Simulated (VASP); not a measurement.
Slab: Ni5C2, a slab with vacuum.

```
CELL_PARAMETERS angstrom
2.49200 0.00000 0.00000
-1.24600 2.15814 0.00000
0.00000 0.00000 23.18600
ATOMIC_POSITIONS crystal
Ni 0.00000 0.00000 0.28034
Ni 0.33333 0.66667 0.36807
Ni 0.66667 0.33333 0.45579
Ni 0.00000 0.00000 0.54352
Ni 0.33333 0.66667 0.63124
C 0.33333 0.66667 0.71966
C 0.66667 0.33333 0.71966
```

The cell was built by a generator and needn't be a form met in nature.

Base run:

- Program: VASP 6.6.1
- Functional: optB86b-vdW
- Potentials or basis: VASP PAW PBE potentials, release 64 (Ni, C)
- Cutoff: 520 eV
- k mesh: 12 × 12 × 1
- Occupations: fermi-dirac, width 0.05 eV
- Spin: collinear spin, ferromagnetic start
- Starting moments: [1.0, 1.0, 1.0, 1.0, 1.0, 0.0, 0.0] μB

Its results: band gap on the k mesh none (metal or under the smearing width); net moment 2.92 μB per cell; site moments Ni +0.63, +0.66, +0.62, +0.57, +0.47; C -0.02, +0.03 μB; largest force 0.434 eV/Å.

Q: The run is repeated on the same cell with these changes: functional from optB86b-vdW to vdW-DF2. What comes out?

A: Band gap on the k mesh none (metal or under the smearing width); net moment 2.67 μB per cell; site moments Ni +0.58, +0.61, +0.56, +0.51, +0.44; C -0.02, +0.04 μB; largest force 0.633 eV/Å.

Caveats: the PAW data sets were made with another functional, which shifts forces and pressure a little.

Wall times with 7 atoms in the input: optB86b-vdW single point, 11 min; vdW-DF2 single point, 12 min. They ran on one MPI rank of Intel Xeon 6975P-C (Granite Rapids). Launch command: `mpirun -np 1 vasp_std > vasp.out`. The times give a sense of scale, and aren't a controlled comparison. The hosts were shared, so the times are rough.
